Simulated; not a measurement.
**TiSe (NiAs type): other levels of theory at one geometry**

The task here is to estimate one member of a computed series from the others.

Computed with an electronic-structure code (DFT at several levels, plane waves, PAW, unless a step's input says otherwise).

4 further runs of the same task are left out: 4 that didn't finish. Runs told in other sessions of the task aren't counted.

## The structure to begin with

The structure is hexagonal, space group P6_3/mmc (No. 194). The conventional cell has a = 3.416 Å, b = 3.416 Å, c = 6.823 Å, α = 90.00°, β = 90.00°, γ = 120.00°. Ti (site symmetry -3m) is surrounded by 6 Se at 2.61 Å. Se (site symmetry -6m2) is surrounded by 6 Ti at 2.61 Å.

Coordinates:

```cif
data_structure
_symmetry_space_group_name_H-M 'P6_3/mmc'
_symmetry_Int_Tables_number 194
_cell_length_a 3.4159
_cell_length_b 3.4159
_cell_length_c 6.8226
_cell_angle_alpha 90.000
_cell_angle_beta 90.000
_cell_angle_gamma 120.000
_cell_volume 68.94
loop_
_atom_site_label
_atom_site_type_symbol
_atom_site_symmetry_multiplicity
_atom_site_Wyckoff_symbol
_atom_site_fract_x
_atom_site_fract_y
_atom_site_fract_z
_atom_site_occupancy
Ti1 Ti 2 a 0.00000 0.00000 0.00000 1
Se1 Se 2 c 0.33333 0.66667 0.25000 1
```

An earlier run at PBE left this cell at 17.236 Å³/atom and 0.00 GPa (12×12×6 mesh), a metal on this mesh, no moment left.

Levels to run: PBE+SOC, moments along [001]; PBEsol; LDA. Hardware: 2 threads of Arm Neoverse V2, shared host.

Set-up of the first run:

input.yaml

```yaml
crystal:
  lattice:
    - [3.4158915767, 0.0, 0.0]
    - [-1.7079457883, 2.958248882, 0.0]
    - [0.0, 0.0, 6.8225809747]
  atoms:
    - { symbol: Ti, position: [0.0, 0.0, 0.0], spin: 2.0, spin_axis: [0.0, 0.0, 1.0] }
    - { symbol: Ti, position: [0.0, 0.0, 0.5], spin: 2.0, spin_axis: [0.0, 0.0, 1.0] }
    - { symbol: Se, position: [0.3333333333, 0.6666666667, 0.25] }
    - { symbol: Se, position: [0.6666666667, 0.3333333333, 0.75] }
basis:
  ecutwfc: 420
  ecutrho_ratio: 4
kpoints:
  mp_grid: { grid: [12, 12, 6] }
hamiltonian:
  xc: pbe
scf:
  occupations: { method: gaussian, width: 0.05 }
output:
  forces: true
  stress: true
  eigenvalues: true
  populations: true
  dos: { projected: true, de: 0.02 }
  write_density: true
  write_potential: true
  elf: true
  volumetric_format: npy
magnetization:
  noncollinear: true
  spin_orbit: true
```

Command:

```console
> dft run input.yaml --threads 2 --pin off --max-ram 2662MiB --backend cpu --events-out ev --progress --plain --runs-dir out
```

Among the steps run: PBE+SOC, moments along [001]; PBEsol; LDA.

One table of the session follows, with a row left open; its other results are not shown here.

```
                       level  pressure (GPa)
                         PBE             0.0
                         LDA               ?
                      PBEsol            -5.1
PBE+SOC, moments along [001]             0.0
```

Q: Estimate the row for LDA from the others.

The run gave: pressure (GPa): -8.3. In the column «pressure (GPa)» it is the lowest.

The runs with LDA and PBEsol read the same PAW datasets as PBE, not ones made for them. Total energies of different levels have different zeros and can't be compared.

Caveats from the session: Warnings in the runs' records: seeded moment not kept, stress scf threshold loose, stability check not made.

Cost: 4 timed runs behind this (inputs of 4 atoms) took 8.4 s to 2.1 min of wall time each, on 2 threads of Arm Neoverse V2. Of these: LDA single point, 8.4 s; PBEsol single point, 8.6 s; PBE single point with spin-orbit coupling, 2.1 min. The times give a sense of scale, and aren't a controlled comparison. The machines were shared with other jobs. The program was a development build.
